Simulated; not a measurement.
Molecular dynamics on a 1×1×1 supercell (4 atoms) of NaAlO2 (ordering on rocksalt), relaxed with r2SCAN. Forces come from PBE in a PAW code: a Nosé-Hoover thermostat at fixed volume, 300 K, steps of 1 fs. Computed, non-magnetic; the trajectory is short and the cell small, so nothing here is a converged average. The structure comes from a prototype and may be hypothetical.

```yaml
crystal:
  lattice:
    - [1.4326273689, 0.8271277971, 5.280483565]
    - [-1.4326273689, 0.8271277971, 5.280483565]
    - [0.0, -1.6542555941, 5.280483565]
  atoms:
    - { symbol: Na, position: [1.0, 0.0, 0.0] }
    - { symbol: Al, position: [0.5, 0.5, 0.5] }
    - { symbol: O, position: [0.2298195268, 0.2298195268, 0.2298195268] }
    - { symbol: O, position: [0.7701804732, 0.7701804732, 0.7701804732] }
kpoints:
  mp_grid: { grid: [6, 6, 6] }
hamiltonian:
  xc: pbe
scf:
  occupations: { method: fermi_dirac, width: 0.026 }
md:
  ensemble: nvt_nose_hoover
  temperature: 300
  timestep: 1.0
  n_steps: 30
  initial_velocities: maxwell_boltzmann
  seed: 1722
```

Command: `dft run input.yaml --threads 4 --pin off --max-ram 3686MiB --backend cpu --events-out ev --progress --plain --runs-dir out`. Wall time 44 s on 4 threads of Arm Neoverse N1, on a shared host; peak host memory 0.41 GiB.

| step | t (fs) | T (K) | free energy F from step 0 (meV/atom) | kinetic energy (meV/atom) | largest force (eV/Å) |
| --- | --- | --- | --- | --- | --- |
| 0 | 0 | 300 | 0.0 | 29.1 | 0.22 |
| 1 | 1 | 297 | 0.3 | 28.8 | 0.30 |
| 2 | 2 | 290 | 1.0 | 28.1 | 0.39 |
| 3 | 3 | 279 | 2.0 | 27.1 | 0.48 |
| 4 | 4 | 265 | 3.4 | 25.7 | 0.58 |
| 5 | 5 | 248 | 5.0 | 24.1 | 0.72 |
| 6 | 6 | 229 | 6.9 | 22.2 | 0.84 |
| 7 | 7 | 209 | 8.9 | 20.2 | 0.96 |
| 8 | 8 | 188 | 10.9 | 18.2 | 1.06 |
| 9 | 9 | 167 | 13.0 | 16.2 | 1.15 |
| 10 | 10 | 147 | 14.9 | 14.2 | 1.22 |
| 11 | 11 | 129 | 16.7 | 12.5 | 1.28 |
| 12 | 12 | 112 | 18.3 | 10.9 | 1.32 |
| 13 | 13 | 99 | 19.6 | 9.6 | 1.34 |
| 14 | 14 | 88 | 20.6 | 8.6 | 1.35 |
| 15 | 15 | 81 | 21.4 | 7.8 | 1.34 |
| 16 | 16 | 76 | 21.9 | 7.3 | 1.31 |
| 17 | 17 | 73 | 22.1 | 7.1 | 1.27 |
| 18 | 18 | 73 | 22.1 | 7.1 | 1.22 |
| 19 | 19 | 74 | 22.0 | 7.2 | 1.17 |
| 20 | 20 | 77 | 21.7 | 7.5 | 1.11 |
| 21 | 21 | 81 | 21.4 | 7.9 | 1.05 |
| 22 | 22 | 85 | 21.0 | 8.3 | 0.99 |
| 23 | 23 | 89 | 20.6 | 8.7 | 0.95 |
| 24 | 24 | 93 | 20.3 | 9.0 | 0.92 |
| 25 | 25 | 97 | 19.9 | 9.4 | 0.91 |
| 26 | 26 | 100 | 19.7 | 9.7 | 0.92 |
| 27 | 27 | 102 | 19.5 | 9.9 | 0.94 |
| 28 | 28 | 104 | 19.3 | 10.1 | 0.98 |
| 29 | 29 | 107 | 19.1 | 10.3 | 1.02 |
| 30 | 30 | 109 | 18.9 | 10.6 | 1.07 |

The temperature starts at 300 K, is lowest at step 18 (73 K, 18 fs) and ends at 109 K. The thermostat hasn't had time to restore it. The atoms start on their lattice sites with kinetic energy alone, so much of it first passes into potential energy. By the last step the atoms have moved 0.07 Å in the root mean square, the drift of the whole cell taken out, 0.08 Å at most.

Positions (Å) and forces (eV/Å) at step 30:
```
Na   1.503   0.815   5.300    -0.198   0.083  -0.350
Al  -0.070  -0.021   7.898     0.618   0.342   0.803
O    0.045   0.040   3.678    -0.430  -0.281  -0.642
O   -0.027   0.013  12.175     0.010  -0.145   0.189
```
